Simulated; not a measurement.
# Turning moments in Fe

System: Fe, a test cell of our own (not relaxed); the cell holds 6 atoms.

```xyz
6
Lattice="2.8717 0.0000 0.0000 0.0000 2.8717 0.0000 0.0000 0.0000 8.6152" Properties=species:S:1:pos:R:3 pbc="T T T"
Fe    0.0000    0.0000    0.0000
Fe    1.4359    1.4359    1.4359
Fe    0.0000    0.0000    2.8717
Fe    1.4359    1.4359    4.3076
Fe    0.0000    0.0000    5.7435
Fe    1.4359    1.4359    7.1793
```

Site labels below count the atoms in this order, from 1.

The calculation used DFT, PBE, PAW (an earlier, harder data set), plane waves, scalar-relativistic.

- Plane-wave cutoff: 844 eV
- k-point mesh: 4×4×2 (Γ-centred)
- Occupations: Gaussian smearing, 0.1 eV

Site vectors of these older runs were integrated over wider regions than atomic spheres, and need not add up to the total.

The mesh is coarse, so energy differences (and at times their sign) aren't converged.

Spins are non-collinear; moments are vectors (x, y, z) in μB. Without spin–orbit coupling a common rotation of all moments costs nothing, so only their relative directions matter.

By default the program goes on after convergence only on a hint of a lower state. With a search on, the program may also reshape the start on open shells.

With 2 runs in all, an end need not be the lowest state of the cell.

| starting vectors | settings | outcome | final moments | F − F(lowest) (meV/atom) |
| --- | --- | --- | --- | --- |
| Fe1 (1.98, 1.25, -0.52), Fe2 (-0.62, -0.90, -2.14), Fe3 (-0.46, -1.88, 1.42), Fe4 (2.00, 1.02, 0.84), Fe5 (0.62, -1.47, 1.79), Fe6 (-1.23, 0.01, -2.06) | default search for lower states | not converged after 100 iterations | - | - |
| Fe1 (1.98, 1.25, -0.52), Fe2 (-0.62, -0.90, -2.14), Fe3 (-0.46, -1.88, 1.42), Fe4 (2.00, 1.02, 0.84), Fe5 (0.62, -1.47, 1.79), Fe6 (-1.23, 0.01, -2.06) | preconditioner LDOS, default search for lower states | converged in 56 iterations | Fe1 (1.26, -1.52, -0.71), Fe2 (1.24, -1.52, -0.74), Fe3 (1.25, -1.53, -0.69), Fe4 (1.26, -1.52, -0.72), Fe5 (1.24, -1.52, -0.74), Fe6 (1.25, -1.53, -0.69) μB (all parallel) | 0.0 |

Run times: of two timed runs behind this (inputs of 6 atoms; 1 unconverged or failed), the shorter lasted 2.7 min of wall time and the longer 4.2 min, on 4 threads (processor not recorded). The program was a development build.
